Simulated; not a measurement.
## VF₂ from r2SCAN to r2SCAN + U

```yaml
crystal:
  lattice:
    - [4.82146, 0.00000, 0.00000]
    - [0.00000, 4.82146, 0.00000]
    - [0.00000, 0.00000, 3.16939]
  atoms:
    - { symbol: V, position: [0.00000, 0.00000, 0.00000] }
    - { symbol: V, position: [0.50000, 0.50000, 0.50000] }
    - { symbol: F, position: [0.30400, 0.30400, 0.00000] }
    - { symbol: F, position: [0.69600, 0.69600, 0.00000] }
    - { symbol: F, position: [0.80400, 0.19600, 0.50000] }
    - { symbol: F, position: [0.19600, 0.80400, 0.50000] }
```

First run. All energies were calculated with an electronic-structure code (r2SCAN; 500 eV; 5×5×7 Γ-centred mesh; fermi-dirac occupations of width 0.020 eV). Spin: collinear. Moments: V1 +2.3, V2 +2.3 μB in small spheres round the atoms.

Second run. Computed with plane-wave PAW DFT: r2SCAN with U_eff = 4.89 eV on V d (all-electron-ortho-atomic projectors), 500 eV cutoff, 5×5×7 Γ-centred mesh, fermi-dirac occupations of width 0.100 eV. Spin: collinear. Both are single points on the same atoms.

Task: What does the second level change?

Result: The two runs give:

```csv
quantity,r2SCAN,r2SCAN + U
gap on the mesh (eV),1.44,3.55
pressure (GPa),1.5,7.0
net moment (μB/cell),6.00,6.00
largest force (eV/Å),0.03,0.12
Bader charge of V (e),+1.61,+1.68
Bader charge of F (e),-0.81,-0.84
```

The gap opens by 2.11 eV. The second level makes the bonding more ionic: V goes from +1.61 to +1.68 e. At this fixed cell the pressure rises by 5.5 GPa, so the second level wants a larger volume than the first. The second run's moments: V1 +2.3, V2 +2.3 μB in small spheres round the atoms.

Origin of the cell: a known structure type with other elements put in, at an estimated volume. An invented cell need not be a known compound.

Caveats: first run, an odd or shifted mesh can miss the band edges, so this level's true gap may be smaller; the cell is not relaxed; each U was drawn from a range, not fitted or computed; pressure is positive in compression.

Time and hardware: of two timed runs behind this (inputs of 6 atoms), the shorter took 55 s of wall time and the longer 79 s, on one thread (processor not recorded). The program was a development build.
